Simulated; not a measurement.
Method: DFT PBE, scalar-relativistic, plane waves, PAW. Each cell gets a short relaxation within its symmetry: 420 eV, a coarse mesh through Γ, smearing of 0.2 eV, at most 16 steps to 0.08 eV/Å and 0.8 GPa. No spin polarisation. Energies are free energies per atom, good to about 0.1 eV/atom between metallic cells, end volumes are rough, and groups of ends are read at 0.1 Å.

Two trial cells of In6O, not yet relaxed:

A.

```
In O
1.0
     5.26863    0.00000    0.00000
    -2.63432    4.56277    0.00000
     0.00000    0.00000    8.32801
In O
6 1
Direct
  0.33950 0.00000 0.34753
  0.00000 0.33950 0.34753
  0.66050 0.66050 0.34753
  0.33950 0.00000 0.65247
  0.00000 0.33950 0.65247
  0.66050 0.66050 0.65247
  0.00000 0.00000 0.00000
```

B.

```
In O
1.0
     0.00000    4.41885    4.41885
     4.41885    0.00000    4.41885
     4.41885    4.41885    0.00000
In O
6 1
Cartesian
  6.4676 4.4189 4.4189
  2.3701 4.4189 4.4189
  4.4189 6.4676 4.4189
  4.4189 2.3701 4.4189
  4.4189 4.4189 6.4676
  4.4189 4.4189 2.3701
  0.0000 0.0000 0.0000
```

Task: Which is lower as given, and which after relaxing?

Result: As given, B is lower by 0.51 eV/atom. Relaxed, A is lower by 0.16 eV/atom, so the order turns round. A goes from P-62m at 28.6 Å³/atom to P-62m at 25.8 Å³/atom and gains 0.93 eV/atom. B goes from Fm-3m at 24.7 Å³/atom to Fm-3m at 31.0 Å³/atom and gains 0.26 eV/atom. The closest pair in A goes from In–In at 2.54 Å to In–O at 2.49 Å. The closest pair in B goes from In–O at 2.37 Å to In–O at 2.43 Å. At the end: counting In atoms around O (those within 1.25 times the shortest such distance or 1.15 times the sum of covalent radii, 1.27 where that leaves under three; the shortest distance is added where it exceeds 1.18 times the sum of covalent radii), A has O 6 from 2.5 Å and B has O 6.

Cost: of two of the runs behind this (PBE cell relaxation; inputs of 7 atoms), the shorter took 8 s of wall time and the longer 29 s, on one thread of Intel Xeon 6975P-C (Granite Rapids). Launch command: `dft run input.yaml --threads 1 --pin off --max-ram 2560MiB --backend cpu --events-out ev --progress --plain --runs-dir out`. The hosts were shared, and the program was a development build.
